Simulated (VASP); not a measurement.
# PbSe: deformation potentials

PbSe, Fm-3m (no. 225), 2 atoms in the cell. PBE, deformation potentials by finite strains; PAW potentials Pb_d, Se (PBE set).

Variation: hydrostatic, xx deformation; Step (strain; for the hydrostatic kind the relative change of volume): 0.01; Strains: hydrostatic, xx.

## Input

INCAR.step1:
```
SYSTEM = PbSe
PREC     = Accurate       ! precision mode
ENCUT    = 320            ! plane-wave cutoff, eV
EDIFF    = 1E-8           ! SCF threshold, eV
LREAL    = .FALSE.        ! projectors in reciprocal space
LASPH    = .TRUE.         ! aspherical terms in the spheres
LWAVE    = .FALSE.        ! write WAVECAR
LCHARG   = .FALSE.        ! write CHGCAR
ALGO     = Normal         ! electronic algorithm
NELM     = 100            ! most SCF steps
ISMEAR   = 0              ! smearing method
SIGMA    = 0.01           ! smearing width, eV
EFERMI   = MIDGAP       
GGA      = PE             ! functional
IBRION   = 2              ! ionic algorithm
ISIF     = 3              ! what is computed and relaxed
NSW      = 60             ! ionic steps
EDIFFG   = -0.001         ! ionic threshold
```

INCAR.step2, as INCAR.step1 but for:
```
- IBRION = 2
- ISIF = 3
- NSW = 60
- EDIFFG = -0.001
+ ISYM = 0
+ NBANDS = 18
```

INCAR.step3, as INCAR.step2 but for:
```
- ISYM = 0
+ ICORELEVEL = 1
```

INCAR.step5, as INCAR.step3 but for:
```
- ICORELEVEL = 1
- NBANDS = 18
+ IBRION = 2
+ ISIF = 2
+ NSW = 40
+ EDIFFG = -0.001
```

KPOINTS.step1:
```
k-points
0
Gamma
  9 9 9
```

KPOINTS.step2:
```
k-points
0
Gamma
  10 10 10
```

KPOINTS.step3:
```
k-points
0
Gamma
  6 6 6
```

KPOINTS_OPT:
```
Gamma, valence top, conduction bottom
9
Reciprocal
 0.0000000000  0.0000000000  0.0000000000 1
 0.5000000000  0.0000000000  0.0000000000 1
 0.0000000000  0.5000000000  0.0000000000 1
 0.0000000000  0.0000000000  0.5000000000 1
 0.5000000000  0.5000000000  0.5000000000 1
 0.5000000000  0.0000000000  0.0000000000 1
 0.0000000000  0.5000000000  0.0000000000 1
 0.0000000000  0.0000000000  0.5000000000 1
 0.5000000000  0.5000000000  0.5000000000 1
```

POSCAR.step1:
```
PbSe
1.0
    0.0000000000      3.0606500000      3.0606500000
    3.0606500000      0.0000000000      3.0606500000
    3.0606500000      3.0606500000      0.0000000000
Pb Se
1 1
Direct
    0.0000000000      0.0000000000      0.0000000000
    0.5000000000      0.5000000000      0.5000000000
```

POSCAR.step2:
```
Pb Se
 1.0000000000000000
     0.0000000000000000    3.1001987317761071    3.1001987317761071
     3.1001987317761071    0.0000000000000000    3.1001987317761071
     3.1001987317761071    3.1001987317761071   -0.0000000000000000
 Pb  Se
   1   1
Direct
  0.0000000000000000  0.0000000000000000 -0.0000000000000000
  0.5000000000000000  0.5000000000000000  0.5000000000000000
```

POSCAR.step3:
```
Pb Se
 1.0000000000000000
     0.0000000000000000    3.0898819402087154    3.0898819402087154
     3.0898819402087154    0.0000000000000000    3.0898819402087154
     3.0898819402087154    3.0898819402087154   -0.0000000000000000
 Pb  Se
   1   1
Direct
  0.0000000000000000  0.0000000000000000 -0.0000000000000000
  0.5000000000000000  0.5000000000000000  0.5000000000000000
```

POSCAR.step4:
```
Pb Se
 1.0000000000000000
     0.0000000000000000    3.1105499700279688    3.1105499700279688
     3.1105499700279688    0.0000000000000000    3.1105499700279688
     3.1105499700279688    3.1105499700279688   -0.0000000000000000
 Pb  Se
   1   1
Direct
  0.0000000000000000  0.0000000000000000 -0.0000000000000000
  0.5000000000000000  0.5000000000000000  0.5000000000000000
```

POSCAR.step5:
```
Pb Se
 1.0000000000000000
     0.0000000000000000    3.1001987317761071    3.1001987317761071
     3.0691967444583459    0.0000000000000000    3.1001987317761071
     3.0691967444583459    3.1001987317761071    0.0000000000000000
 Pb  Se
   1   1
Direct
  0.0000000000000000  0.0000000000000000  0.0000000000000000
  0.5000000000000000  0.5000000000000000  0.5000000000000000
```

POSCAR.step6:
```
Pb Se
   1.00000000000000
     0.0000000000000000    3.1001987317761071    3.1001987317761071
     3.0691967444583459    0.0000000000000000    3.1001987317761071
     3.0691967444583459    3.1001987317761071    0.0000000000000000
  Pb              Se
     1     1
Direct
     0.0000000000000000    0.0000000000000000    0.0000000000000000
     0.5000000000000000    0.5000000000000000    0.5000000000000000
```

POSCAR.step7:
```
Pb Se
 1.0000000000000000
     0.0000000000000000    3.1001987317761071    3.1001987317761071
     3.1312007190938682    0.0000000000000000    3.1001987317761071
     3.1312007190938682    3.1001987317761071    0.0000000000000000
 Pb  Se
   1   1
Direct
  0.0000000000000000  0.0000000000000000 -0.0000000000000000
  0.5000000000000000  0.5000000000000000  0.5000000000000000
```

POSCAR.step8:
```
Pb Se
   1.00000000000000
     0.0000000000000000    3.1001987317761071    3.1001987317761071
     3.1312007190938682    0.0000000000000000    3.1001987317761071
     3.1312007190938682    3.1001987317761071    0.0000000000000000
  Pb              Se
     1     1
Direct
     0.0000000000000000    0.0000000000000000    0.0000000000000000
     0.5000000000000000    0.5000000000000000    0.5000000000000000
```

Commands (each step's output is kept before the next begins):
```
cat potpaw_PBE.64/Pb_d/POTCAR potpaw_PBE.64/Se/POTCAR > POTCAR
cp INCAR.step1 INCAR
cp KPOINTS.step1 KPOINTS
cp POSCAR.step1 POSCAR
mpirun -np 2 vasp_std > vasp.out
cp CONTCAR POSCAR
cp INCAR.step2 INCAR
cp KPOINTS.step2 KPOINTS
cp POSCAR.step2 POSCAR
mpirun -np 2 vasp_std > vasp.out
cp INCAR.step3 INCAR
cp KPOINTS.step3 KPOINTS
cp POSCAR.step3 POSCAR
mpirun -np 2 vasp_std > vasp.out
cp POSCAR.step4 POSCAR
mpirun -np 2 vasp_std > vasp.out
cp INCAR.step5 INCAR
cp POSCAR.step5 POSCAR
mpirun -np 2 vasp_std > vasp.out
cp INCAR.step3 INCAR
cp POSCAR.step6 POSCAR
mpirun -np 2 vasp_std > vasp.out
cp INCAR.step5 INCAR
cp POSCAR.step7 POSCAR
mpirun -np 2 vasp_std > vasp.out
cp INCAR.step3 INCAR
cp POSCAR.step8 POSCAR
mpirun -np 2 vasp_std > vasp.out
```

## Result

- Gap deformation potential per relative change of volume (eV): 2.98
- The same for the direct gap at Gamma per relative change of volume (eV): -6.66
- Gap deformation potential per strain xx, mean over the states that are equal without strain (eV): 2.99

Shift of the valence top, mean over its states that are equal at rest, against the deepest core levels (eV):

| k point | per relative change of volume | per strain xx |
|---|---|---|
| 0.500 0.000 0.000 | -2.33 | -2.35 |
| 0.000 0.500 0.000 | -2.33 | -2.35 |
| 0.000 0.000 0.500 | -2.33 | -2.35 |
| 0.500 0.500 0.500 | -2.33 | -2.35 |

Shift of the conduction bottom, mean over its states that are equal at rest, against the deepest core levels (eV):

| k point | per relative change of volume | per strain xx |
|---|---|---|
| 0.500 0.000 0.000 | 0.65 | 0.64 |
| 0.000 0.500 0.000 | 0.65 | 0.64 |
| 0.000 0.000 0.500 | 0.65 | 0.64 |
| 0.500 0.500 0.500 | 0.65 | 0.65 |

Limits: Runs without spin-orbit coupling miss its shifts and splittings of the bands, which are large with heavy elements; shifts of single edges take the deepest core levels as the reference, which a strain moves a little too.

VASP 6.6.1 took 116 s on 2 cores (Intel Xeon 6975P-C (Granite Rapids)), a shared host.
